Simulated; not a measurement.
The cell below belongs to a search over invented structures; it isn't taken from experiment.

Input and command of a plane-wave DFT calculation:

```yaml
crystal:
  lattice:
    - [3.5065441578, 0.0, 0.0]
    - [0.0, 3.5065441578, 0.0]
    - [0.0, 0.0, 14.9720037338]
  atoms:
    - { symbol: In, position: [0.5, 0.5, 0.1547496822] }
    - { symbol: In, position: [0.0, 0.0, 0.3273471262] }
    - { symbol: In, position: [0.5, 0.5, 0.5] }
    - { symbol: In, position: [0.0, 0.0, 0.6726528738] }
    - { symbol: In, position: [0.5, 0.5, 0.8452503178] }
    - { symbol: Ga, position: [0.0, 0.0, 0.0] }
    - { symbol: "N", position: [0.5, 0.0, 0.241066614] }
    - { symbol: "N", position: [0.0, 0.5, 0.4136855208] }
    - { symbol: "N", position: [0.5, 0.0, 0.5863144792] }
    - { symbol: "N", position: [0.0, 0.5, 0.758933386] }
    - { symbol: "N", position: [0.5, 0.0, 0.932015456] }
    - { symbol: "N", position: [0.0, 0.5, 0.067984544] }
basis:
  ecutwfc: 420
kpoints:
  mp_grid: { grid: [10, 10, 4] }
hamiltonian:
  xc: pbe
scf:
  occupations: { method: gaussian, width: 0.1 }
output:
  forces: true
  stress: true
  eigenvalues: true
  write_density: true
  write_potential: true
  elf: true
  volumetric_format: npy
relax:
  adjacent_minimum: "off"
  f_tol: 0.01
  max_steps: 80
  cell: { stress_tol: 0.05 }
```

```bash
dft run input.yaml --threads 1 --pin off --max-ram 2560MiB --backend cpu --events-out ev --progress --plain --runs-dir out
```

Processor: Intel(R) Xeon(R) Processor @ 2.50GHz (Skylake/Cascade Lake), 1 thread, on a host shared with other jobs.

Task: Estimate time, memory and problem size.

Result: About 9.2 min, peak memory 0.82 GiB. It solves 66 bands at 63 k points (after reduction by symmetry) with about 3581 plane waves (on the last cell), in 25 SCF iterations over 4 ionic steps.
